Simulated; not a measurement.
# Polymorphs of La₄TaO

All numbers below come from an electronic-structure code, DFT PBE, scalar-relativistic, plane waves, PAW. Settings: cutoff 420 eV, Γ-centred meshes spaced at most about 0.3 Å⁻¹, and about 0.25 Å⁻¹ or finer for metals (2π included), Gaussian smearing. No spin polarisation.

Energies over the elements count from the elements' standard structures at the same level (O₂ as a molecule), with no fitted energy shifts.

All energies are static (0 K, no zero-point motion). Larger cells and other orderings weren't all tried, so the list isn't exhaustive. Spin–orbit coupling, which can matter for Ta, is left out. A magnetic state wasn't ruled out in cells without spin, among them P-3m1, Cmmm, F-43m, P4/mmm, P-6m2.

Invented guesses were relaxed alike, and ends that match in structure were merged. ΔE counts from the first row. Coordination counts La or Ta atoms around O (for each partner element, those within 1.25 times its shortest distance or 1.15 times the sum of covalent radii, where it is the nearest in units of that sum or under 1.3; a plus sign parts groups by distance over the sum of covalent radii; the shortest distance is added where it exceeds 1.18 times the sum of covalent radii). The ends were matched against large subsets of the Crystallography Open Database and the Materials Project, so a missing match doesn't prove that a structure is unreported.

```csv
#,reached from,type and space group,atoms,Å³/atom,coordination,ΔE (meV/atom),gap on mesh (eV),in databases
1,random cell,P-3m1 (No. 164),6,32.0,O 2,0,0.00,no match
2,random cell,Cmmm (No. 65),6,30.5,O 2+2,1203,0.00,no match
3,YbNi4Au type (F-43m),F-43m (No. 216),6,28.1,O 12 from 3.6 Å,1252,0.00,no match
4,KAlF4 type (P4/mmm),P4/mmm (No. 123),6,45.2,O 8 from 4.2 Å,1315,0.00,no match
5,GdCo4Si type (P-6m2),P-6m2 (No. 187),6,31.4,O 15 from 3.8 Å,1339,0.00,no match
```

The lowest: Space group P-3m1 (No. 164), trigonal, a = 3.810 Å, c = 15.247 Å. La on its first site is surrounded by 1 O at 2.10 Å and 10 La at 3.81–4.20 Å; around La on its second site lie 3 Ta at 3.11 Å and 9 La at 3.81–3.98 Å; around Ta lie 6 La at 3.11 Å and 6 Ta at 3.81 Å; around O lie 2 La at 2.10 Å. Its energy over the elements is −0.33 eV/atom. Whether it is stable depends on the other phases of the system, which aren't compared here. An observed structure of this formula, if there is one, may be missing.

```cif
data_structure
_symmetry_space_group_name_H-M 'P 1'
_symmetry_Int_Tables_number 1
_cell_length_a 3.8104
_cell_length_b 3.8104
_cell_length_c 15.2473
_cell_angle_alpha 90.000
_cell_angle_beta 90.000
_cell_angle_gamma 120.000
_cell_volume 191.71
loop_
_atom_site_label
_atom_site_type_symbol
_atom_site_fract_x
_atom_site_fract_y
_atom_site_fract_z
_atom_site_occupancy
La1 La 0.00000 0.00000 0.13783 1
La2 La 0.00000 0.00000 0.86217 1
La3 La 0.33333 0.66667 0.64449 1
La4 La 0.66667 0.33333 0.35551 1
Ta1 Ta 0.00000 0.00000 0.50000 1
O1 O 0.00000 0.00000 0.00000 1
```

The second: Space group Cmmm (No. 65), orthorhombic, a = 5.189 Å, b = 6.089 Å, c = 11.567 Å. La on a site of symmetry mm2 is surrounded by 1 Ta at 2.75 Å, 2 La at 3.44 Å, 2 O at 3.78 Å, 4 La at 4.00 Å, 2 O at 4.10 Å and 4 La at 4.25 Å; around La on a site of symmetry m2m lie 2 La at 2.60 Å, 1 La at 2.87 Å, 1 La at 3.22 Å, 2 La at 3.44 Å, 4 La at 4.00 Å and 4 La at 4.25 Å; around Ta lie 2 O at 2.59 Å, 2 La at 2.75 Å and 2 O at 3.04 Å; O is surrounded by 2 Ta at 2.59 Å and 2 Ta at 3.04 Å. Counting La or Ta atoms around O, the first has O 2 and the second has O 2+2. Cells relaxed within their symmetry can be saddle points. Some structure types and database cells were kept out of the candidates from the start, so a known form may be missing.
